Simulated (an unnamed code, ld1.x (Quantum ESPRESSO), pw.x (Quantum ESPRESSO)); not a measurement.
## Equation-of-state test of one PAW potential (niobium)

ld1.x (Quantum ESPRESSO) 7.5 input, shortened:

```
&input
   title='Nb', zed=41., rel=1, dft='PW', iswitch=3,
   config='[Kr] 4d4 5s1 5p0'
 /
 &inputp
   pseudotype=3, lpaw=.true., tm=.true., lloc=-1, rcloc=1.65,
   nlcc=.false.,
   which_augfun='PSQ', rmatch_augfun=1.55
 /
6
4S  1  0   2.00   0.00  1.50  1.85  0.0
5S  2  0   1.00   0.00  1.50  1.85  0.0
4P  2  1   6.00   0.00  1.75  1.90  0.0
5P  3  1   0.00   0.00  1.75  1.90  0.0
4D  3  2   4.00   0.00  1.70  1.85  0.0
4D  3  2   0.00   0.15  1.70  1.85  0.0
 &test
   configts(1)='4s2 4p6 4d4 5s1 5p0'
 /
```

Atomic tests: configuration tests: test run stopped at test 1 of 9 (negative rho); lowest eigenvalue of the overlap operator: -0.03 (p channel); it is negative, so in a basis up to 400 Ry S is not positive definite; density cutoff estimated by the generator: 161 Ry.

Crystal test: bcc Nb in pw.x 7.5, no spin, 14³ k-points, Fermi–Dirac smearing 0.01 Ry, cutoffs 55/440 Ry. The lattice is a test structure that the element need not adopt, and mesh and smearing are coarse.

pw.x input:

```
&control
  calculation='scf', prefix='x', pseudo_dir='./', outdir='./tmp', tstress=.true., disk_io='low'
/
&system
  ibrav=0, nat=1, ntyp=1, ecutwfc=55, ecutrho=440, nbnd=14,
  occupations='smearing', smearing='fd', degauss=0.01
/
&electrons
  conv_thr=1e-09, mixing_beta=0.4, electron_maxstep=70
/
ATOMIC_SPECIES
Nb 1.0 Nb.UPF
CELL_PARAMETERS angstrom
  -1.62638541 1.62638541 1.62638541
  1.62638541 -1.62638541 1.62638541
  1.62638541 1.62638541 -1.62638541
ATOMIC_POSITIONS crystal
Nb 0.0000 0.0000 0.0000
K_POINTS automatic
14 14 14 0 0 0
```

```bash
pw.x < Nb.scf.in > Nb.scf.out
```

Problem. How does the run end?

Solution. Failed (cdiaghg: S matrix not positive definite). The atomic test gives a lowest overlap eigenvalue of -0.03 in the p channel. The ghost test of this file was not conclusive. Its overlap operator is not positive definite. Atomic configuration tests: test run stopped at test 1 of 9 (negative rho). The log shows:

```
Message from routine setup:
     using ibrav=0 with symmetry is DISCOURAGED, use correct ibrav instead
     lattice parameter (alat)  =       5.3233  a.u.
     unit-cell volume          =     116.1253 (a.u.)^3
     number of electrons       =        13.00
     number of Kohn-Sham states=           14
     kinetic-energy cutoff     =      55.0000  Ry
     charge density cutoff     =     440.0000  Ry
     scf convergence threshold =      1.0E-09
     Exchange-correlation= SLA  PW   NOGX NOGC
     number of k points=   104  Fermi-Dirac smearing, width (Ry)=  0.0100
     iteration #  1     ecut=    55.00 Ry     beta= 0.40
     negative rho (up, down):  1.434E+00 0.000E+00
     total energy              =    -325.95399670 Ry
     estimated scf accuracy    <      26.84763391 Ry
     iteration #  2     ecut=    55.00 Ry     beta= 0.40
     Error in routine cdiaghg (46):
     S matrix not positive definite
```
